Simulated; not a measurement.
Level of theory: DFT PBE, scalar-relativistic, plane waves, PAW. All cells share a 420 eV cutoff and Γ-centred k meshes spaced at most about 0.3 Å⁻¹ (about 0.25 or finer for metals, 2π included). No spin polarisation in the final relaxations.

Temperature and zero-point effects are left out.

Two relaxed structures of ScSb2P3:

A.

```
CELL_PARAMETERS angstrom
3.50638 0.00000 0.00000
0.00000 3.50638 0.00000
0.00000 0.00000 10.97079
ATOMIC_POSITIONS crystal
Sc 0.00000 0.00000 0.00000
Sb 0.50000 0.50000 0.24933
Sb 0.50000 0.50000 0.75067
P 0.00000 0.50000 0.50000
P 0.50000 0.00000 0.50000
P 0.50000 0.50000 0.00000
```

B.

```
CELL_PARAMETERS angstrom
4.18426 -4.42774 0.00000
4.18426 4.42774 0.00000
0.00000 0.00000 3.61370
ATOMIC_POSITIONS crystal
Sc 0.50000 0.50000 0.00000
Sb 0.50000 0.00000 0.50000
Sb 0.00000 0.50000 0.50000
P 0.19238 0.19238 0.00000
P 0.80762 0.80762 0.00000
P 0.00000 0.00000 0.50000
```

Problem. Which would you expect to be lower, and how large is the difference?

Solution. A is lower, by 188 meV/atom. A has space group P4/mmm (No. 123), 22.5 Å³/atom and no gap on its mesh; B has space group Cmmm (No. 65), 22.3 Å³/atom and no gap. Counting P atoms around Sb and Sc (those within 1.25 times the shortest such distance or 1.15 times the sum of covalent radii; a plus sign parts nearer from farther groups), A has Sc 4, Sb 1+4 and B has Sc 2, Sb 6. B holds P–P chains (shortest 2.42 Å); in A the shortest P–P distance is 2.48 Å, near bonding range too. In A, around Sc lie 4 P at 2.48 Å; Sb is surrounded by 1 P at 2.74 Å and 4 P at 3.26 Å; around P on a site of symmetry mmm lie 4 P at 2.48 Å; 1 more site not described. In B, Sc has 2 P at 2.57 Å; around Sb lie 6 P at 2.90–3.05 Å; P on a site of symmetry 2mm is surrounded by 2 P at 2.42 Å, 1 Sc at 2.57 Å and 4 Sb at 2.90 Å; 1 more site not described. Both come from invented guesses.

Spin–orbit coupling, which can matter for Sb, is left out. Cells relaxed within their symmetry can be saddle points.

Run times: of two of the runs behind this (PBE cell relaxation; inputs of 6 atoms), the shorter needed 71 s of wall time and the longer 4.8 min, on one thread of AMD EPYC 7R43 (Zen 3). Launch command: `dft run input.yaml --threads 1 --pin off --max-ram 2560MiB --backend cpu --events-out ev --progress --plain --runs-dir out`. The hosts were shared, and the program was a development build.
